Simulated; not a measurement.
Structures of Zr₃F: which is lowest?

Plane-wave DFT with scalar-relativistic PAW potentials, cutoff 420 eV, Γ-centred meshes chosen by cell and gap, Gaussian smearing with energies taken to zero width. Every cell was relaxed (cell and atoms) in a run of its own, within the symmetry of its start. Functional: PBE.

Relaxed structures (starts from databases or built by putting these elements on another compound's sites):
A. P6_3/mmc, 8 atoms in the computed cell, a = 5.170 Å, c = 6.992 Å; sites (symmetry × multiplicity) Zr -6m2 × 2 + 3m. × 4, F -6m2 × 2; start: built
B. R-3c, 8 atoms in the computed cell, a = 5.757 Å, c = 15.861 Å; sites (symmetry × multiplicity) Zr .2 × 18, F -3. × 6; start: built

Task: Rank them by energy. Could pressure change the order?

Result:
| structure | group | E − E(lowest) (meV/atom) | V (Å³/atom) | gap on mesh (eV) |
| --- | --- | --- | --- | --- |
| B | R-3c | 0.0 | 18.97 | 0.00 |
| A | P6_3/mmc | 479 | 20.23 | 0.00 |

B is lowest, 479 meV/atom under A. The lowest is also the densest of these, so pressure wouldn't bring one of the others in at first order. Other structures may lie lower than all of these, and vibrations aren't counted.

Of two timed runs behind this (PBE cell relaxation; inputs of 8 atoms), the shorter took 4 min of wall time and the longer 6.2 min, on one thread of AMD EPYC 7R43 (Zen 3) or Arm Neoverse V2. Launch command: `dft run input.yaml --threads 1 --pin off --max-ram 2560MiB --backend cpu --events-out ev --progress --plain --runs-dir out`. The hosts were shared, and the program was a development build.
